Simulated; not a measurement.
The calculation used DFT PBE, scalar-relativistic, plane waves, PAW. Cutoff 420 eV, Γ-centred meshes of about 0.25 Å⁻¹ or finer for metals and 0.3 Å⁻¹ for insulators (2π included), Gaussian smearing. No spin polarisation.

These are static total energies at zero pressure.

Compare these two cells of GeW, each relaxed at this level.

A.

```
Ge W
1.0
     3.24194    0.00000    0.00000
     0.00000    3.24194    0.00000
     0.00000    0.00000   12.92781
Ge W
4 4
Direct
  0.50000 0.00000 0.71292
  0.00000 0.50000 0.57599
  0.00000 0.50000 0.28708
  0.50000 0.00000 0.42401
  0.50000 0.00000 0.93890
  0.00000 0.50000 0.06110
  0.00000 0.50000 0.82096
  0.50000 0.00000 0.17904
```

B.

```
Ge W
1.0
     5.00525    0.00000    0.00000
     0.00000    5.00525    0.00000
     0.00000    0.00000    5.00525
Ge W
4 4
Direct
  0.84694 0.84694 0.84694
  0.34695 0.65306 0.15305
  0.15305 0.34695 0.65306
  0.65306 0.15305 0.34695
  0.13639 0.13639 0.13639
  0.63638 0.36362 0.86362
  0.86362 0.63638 0.36362
  0.36362 0.86362 0.63638
```

Question: Which would you expect to be lower, and how large is the difference?

Answer: B is lower, by 80 meV/atom. A has space group P4/nmm (No. 129), 17.0 Å³/atom and no gap on its mesh; B has the FeSi (B20) type, space group P2_13 (No. 198), 15.7 Å³/atom and no gap. Counting Ge atoms around W (those within 1.25 times the shortest such distance or 1.15 times the sum of covalent radii, 1.27 where that leaves under three; a plus sign parts nearer from farther groups; a slash parts the counts of unlike sites), A has W 1/4+1 and B has W 7. The denser one is the lower, and pressure would at first widen the difference. Even the lower one lies +0.13 eV/atom against the reference forms of the elements (uncorrected), so neither is stable at this level. In A, Ge on its first site is surrounded by 4 W at 2.68 Å, 4 Ge at 2.90 Å, 1 W at 2.92 Å, 4 Ge at 3.24 Å and 1 Ge at 3.73 Å; around Ge on its second site lie 8 Ge at 2.90–3.02 Å, 1 W at 3.17 Å, 4 Ge at 3.24 Å and 1 Ge at 3.73 Å; W on its first site has 8 W at 2.75–2.78 Å, 1 Ge at 2.92 Å and 5 W at 3.10–3.24 Å; 1 more site not described. In B, around Ge lie 4 W at 2.51–2.64 Å, 3 W at 2.79 Å and 6 Ge at 3.09 Å; W is surrounded by 4 Ge at 2.51–2.64 Å, 3 Ge at 2.79 Å and 6 W at 3.07 Å. Both come from trial cells of a structure search, whose lowest cell (P4/nmm, 15.5 Å³/atom) lies 60 meV/atom below the lower of the two.

These runs have no spin–orbit coupling, which can matter for W. With atoms moved at random, B came back. A had no clear such test and can be a saddle point. Some types were kept out of the candidates beforehand, so the set may lack a known form.

Cost: 3 of the runs behind this (PBE cell relaxation; inputs of 4 to 8 atoms) took 40 s to 2.2 min of wall time each, on one thread of Intel Xeon Gold 6455B (Sapphire Rapids). Launch command: `dft run input.yaml --threads 1 --pin off --max-ram 2560MiB --backend cpu --events-out ev --progress --plain --runs-dir out`. The hosts were shared with other jobs. The program was a development build.
